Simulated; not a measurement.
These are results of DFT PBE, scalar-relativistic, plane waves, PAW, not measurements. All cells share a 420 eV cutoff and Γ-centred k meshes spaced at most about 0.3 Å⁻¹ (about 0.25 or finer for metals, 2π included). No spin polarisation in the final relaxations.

All energies are static (0 K, no zero-point motion). All come from trial cells, and lower structures may exist.

Question: Which of these relaxed structures of KAl3O is the lowest in energy?
A.

```cif
data_structure
_symmetry_space_group_name_H-M 'Cmmm'
_symmetry_Int_Tables_number 65
_cell_length_a 5.8335
_cell_length_b 12.3695
_cell_length_c 3.4689
_cell_angle_alpha 90.000
_cell_angle_beta 90.000
_cell_angle_gamma 90.000
_cell_volume 250.31
loop_
_atom_site_label
_atom_site_type_symbol
_atom_site_symmetry_multiplicity
_atom_site_Wyckoff_symbol
_atom_site_fract_x
_atom_site_fract_y
_atom_site_fract_z
_atom_site_occupancy
K1 K 2 d 0.00000 0.00000 0.50000 1
Al1 Al 4 j 0.50000 0.22516 0.50000 1
Al2 Al 2 c 0.50000 0.00000 0.50000 1
O1 O 2 b 0.50000 0.00000 0.00000 1
```

B.

```cif
data_structure
_symmetry_space_group_name_H-M 'Cmmm'
_symmetry_Int_Tables_number 65
_cell_length_a 6.3224
_cell_length_b 6.3711
_cell_length_c 5.1300
_cell_angle_alpha 90.000
_cell_angle_beta 90.000
_cell_angle_gamma 90.000
_cell_volume 206.64
loop_
_atom_site_label
_atom_site_type_symbol
_atom_site_symmetry_multiplicity
_atom_site_Wyckoff_symbol
_atom_site_fract_x
_atom_site_fract_y
_atom_site_fract_z
_atom_site_occupancy
K1 K 2 a 0.00000 0.00000 0.00000 1
Al1 Al 4 f 0.25000 0.25000 0.50000 1
Al2 Al 2 b 0.50000 0.00000 0.00000 1
O1 O 2 c 0.50000 0.00000 0.50000 1
```

C.

```cif
data_structure
_symmetry_space_group_name_H-M 'P4mm'
_symmetry_Int_Tables_number 99
_cell_length_a 3.8191
_cell_length_b 3.8191
_cell_length_c 8.5229
_cell_angle_alpha 90.000
_cell_angle_beta 90.000
_cell_angle_gamma 90.000
_cell_volume 124.31
loop_
_atom_site_label
_atom_site_type_symbol
_atom_site_symmetry_multiplicity
_atom_site_Wyckoff_symbol
_atom_site_fract_x
_atom_site_fract_y
_atom_site_fract_z
_atom_site_occupancy
K1 K 1 b 0.50000 0.50000 0.66106 1
Al1 Al 2 c 0.00000 0.50000 0.28692 1
Al2 Al 1 b 0.50000 0.50000 0.06003 1
O1 O 1 a 0.00000 0.00000 0.39526 1
```

D.

```cif
data_structure
_symmetry_space_group_name_H-M 'P4mm'
_symmetry_Int_Tables_number 99
_cell_length_a 3.8044
_cell_length_b 3.8044
_cell_length_c 8.1311
_cell_angle_alpha 90.000
_cell_angle_beta 90.000
_cell_angle_gamma 90.000
_cell_volume 117.68
loop_
_atom_site_label
_atom_site_type_symbol
_atom_site_symmetry_multiplicity
_atom_site_Wyckoff_symbol
_atom_site_fract_x
_atom_site_fract_y
_atom_site_fract_z
_atom_site_occupancy
K1 K 1 b 0.50000 0.50000 0.81258 1
Al1 Al 2 c 0.00000 0.50000 0.36066 1
Al2 Al 1 a 0.00000 0.00000 0.11751 1
O1 O 1 a 0.00000 0.00000 0.91027 1
```

Answer: D. It has space group P4mm (No. 99); the next, C, with space group P4mm (No. 99), lies 262 meV/atom higher. Counting Al or K atoms around O (for each partner element, those within 1.25 times its shortest distance or 1.15 times the sum of covalent radii, where it is the nearest in units of that sum or under 1.3; a plus sign parts groups by distance over the sum of covalent radii), the lowest has O 1+4 and the next has O 4.

A magnetic state wasn't ruled out in cells without spin, among them P4mm at 24.9 Å³/atom, Cmmm at 25.0 Å³/atom. Cells relaxed within their symmetry can be saddle points. Some types were kept out of the candidates beforehand, so the set may lack a known form.

Cost: 4 of the runs behind this (PBE cell relaxation; inputs of 5 atoms) took 1.7 to 5.3 min of wall time each, on one thread of Intel Xeon at 2.5 GHz (Skylake/Cascade Lake). Launch command: `dft run input.yaml --threads 1 --pin off --max-ram 2560MiB --backend cpu --events-out ev --progress --plain --runs-dir out`. The hosts were shared, so the times are rough. The program was a development build.
